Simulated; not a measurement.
## La, beta-Sn type: geometry optimisation

Level of theory: DFT, PBE, plane waves (420 eV) with PAW, scalar-relativistic.

k-point mesh 10×10×7, Fermi-Dirac smearing 0.05 eV, starting moments 1.00 ×2 μB. Cell and atoms relax.

Starting structure:

```yaml
crystal:
  lattice:
    - [-3.3012070246, 3.3012070246, 1.8024590354]
    - [3.3012070246, -3.3012070246, 1.8024590354]
    - [3.3012070246, 3.3012070246, -1.8024590354]
  atoms:
    - { symbol: La, position: [0.0, 0.0, 0.0], spin: 1.0 }
    - { symbol: La, position: [0.75, 0.25, 0.5], spin: 1.0 }
hamiltonian:
  xc: pbe
  pseudopotentials:
    kind: paw
    paw:
      La: "pseudopotentials/La.paw"
basis:
  ecutwfc: 420
  fft_grid_basis: typed
kpoints:
  mp_grid: { grid: [10, 10, 7], shift: [0, 0, 0] }
magnetization:
  spin_polarized: true
scf:
  occupations: { method: fermi_dirac, width: 0.05 }
relax:
  max_steps: 60
  f_tol: 0.01
  cell: {}
```

**Question.** What cell does the relaxation end in?

**Answer.** C2/c with a = 3.653 Å, b = 12.138 Å, c = 3.755 Å, β = 118.58°; 36.55 Å³ per atom against 39.29 at the start (-7.0 %).

The cell has left the beta-Sn structure type; it ends in C2/c.

**Question.** How much energy does the relaxation gain?

**Answer.** 250.9 meV per atom.

Path of the relaxation (the plane waves are chosen anew near the end, which can shift the energy a little):

```json
{"step": "0", "E − E(final) (meV/atom)": "250.86", "V (Å³/atom)": "39.286", "P (GPa)": "-1.76", "max force (eV/Å)": "0.002"}
{"step": "1", "E − E(final) (meV/atom)": "228.74", "V (Å³/atom)": "37.225", "P (GPa)": "-0.75", "max force (eV/Å)": "0.002"}
{"step": "2", "E − E(final) (meV/atom)": "216.16", "V (Å³/atom)": "34.920", "P (GPa)": "0.47", "max force (eV/Å)": "0.008"}
{"step": "3", "E − E(final) (meV/atom)": "215.26", "V (Å³/atom)": "35.542", "P (GPa)": "0.00", "max force (eV/Å)": "0.001"}
{"step": "4", "E − E(final) (meV/atom)": "215.15", "V (Å³/atom)": "35.547", "P (GPa)": "-0.02", "max force (eV/Å)": "0.006"}
{"step": "5", "E − E(final) (meV/atom)": "212.80", "V (Å³/atom)": "35.571", "P (GPa)": "-0.16", "max force (eV/Å)": "0.000"}
{"step": "6", "E − E(final) (meV/atom)": "205.34", "V (Å³/atom)": "35.691", "P (GPa)": "-0.10", "max force (eV/Å)": "0.012"}
{"step": "7", "E − E(final) (meV/atom)": "201.17", "V (Å³/atom)": "35.752", "P (GPa)": "0.00", "max force (eV/Å)": "0.008"}
{"step": "8", "E − E(final) (meV/atom)": "199.91", "V (Å³/atom)": "35.848", "P (GPa)": "-0.01", "max force (eV/Å)": "0.005"}
{"step": "9", "E − E(final) (meV/atom)": "198.27", "V (Å³/atom)": "35.813", "P (GPa)": "0.07", "max force (eV/Å)": "0.013"}
{"step": "10", "E − E(final) (meV/atom)": "193.79", "V (Å³/atom)": "35.899", "P (GPa)": "0.17", "max force (eV/Å)": "0.009"}
{"step": "11", "E − E(final) (meV/atom)": "178.02", "V (Å³/atom)": "35.975", "P (GPa)": "0.40", "max force (eV/Å)": "0.009"}
{"step": "12", "E − E(final) (meV/atom)": "147.60", "V (Å³/atom)": "36.023", "P (GPa)": "0.56", "max force (eV/Å)": "0.071"}
{"step": "13", "E − E(final) (meV/atom)": "113.05", "V (Å³/atom)": "35.981", "P (GPa)": "0.67", "max force (eV/Å)": "0.058"}
{"step": "14", "E − E(final) (meV/atom)": "77.09", "V (Å³/atom)": "36.338", "P (GPa)": "0.18", "max force (eV/Å)": "0.059"}
{"step": "15", "E − E(final) (meV/atom)": "42.21", "V (Å³/atom)": "35.816", "P (GPa)": "0.03", "max force (eV/Å)": "0.093"}
{"step": "16", "E − E(final) (meV/atom)": "28.25", "V (Å³/atom)": "35.000", "P (GPa)": "0.62", "max force (eV/Å)": "0.034"}
{"step": "17", "E − E(final) (meV/atom)": "22.73", "V (Å³/atom)": "36.436", "P (GPa)": "-0.55", "max force (eV/Å)": "0.014"}
{"step": "18", "E − E(final) (meV/atom)": "19.01", "V (Å³/atom)": "35.837", "P (GPa)": "-0.01", "max force (eV/Å)": "0.003"}
{"step": "19", "E − E(final) (meV/atom)": "18.94", "V (Å³/atom)": "35.809", "P (GPa)": "0.00", "max force (eV/Å)": "0.002"}
{"step": "20", "E − E(final) (meV/atom)": "4.33", "V (Å³/atom)": "35.809", "P (GPa)": "0.51", "max force (eV/Å)": "0.001"}
{"step": "21", "E − E(final) (meV/atom)": "0.08", "V (Å³/atom)": "36.508", "P (GPa)": "0.03", "max force (eV/Å)": "0.004"}
{"step": "22", "E − E(final) (meV/atom)": "0.02", "V (Å³/atom)": "36.550", "P (GPa)": "0.01", "max force (eV/Å)": "0.000"}
{"step": "23", "E − E(final) (meV/atom)": "0.00", "V (Å³/atom)": "36.550", "P (GPa)": "0.01", "max force (eV/Å)": "0.000"}
```

The k-point mesh keeps fewer symmetry operations than the starting structure has, so the cell can leave it.

**Question.** Which magnetic state does it end in?

**Answer.** non-magnetic.

Run time: a run of the PBE relaxation behind this (2 atoms in its input) needed 10 min (wall time) on 2 threads of Arm Neoverse V1, with a peak memory of 0.68 GiB. Command: `dft run input.yaml --threads 2 --pin off --max-ram 6144MiB --backend cpu --events-out ev --progress --plain --runs-dir out`. The host was shared with other jobs. The program was a development build.
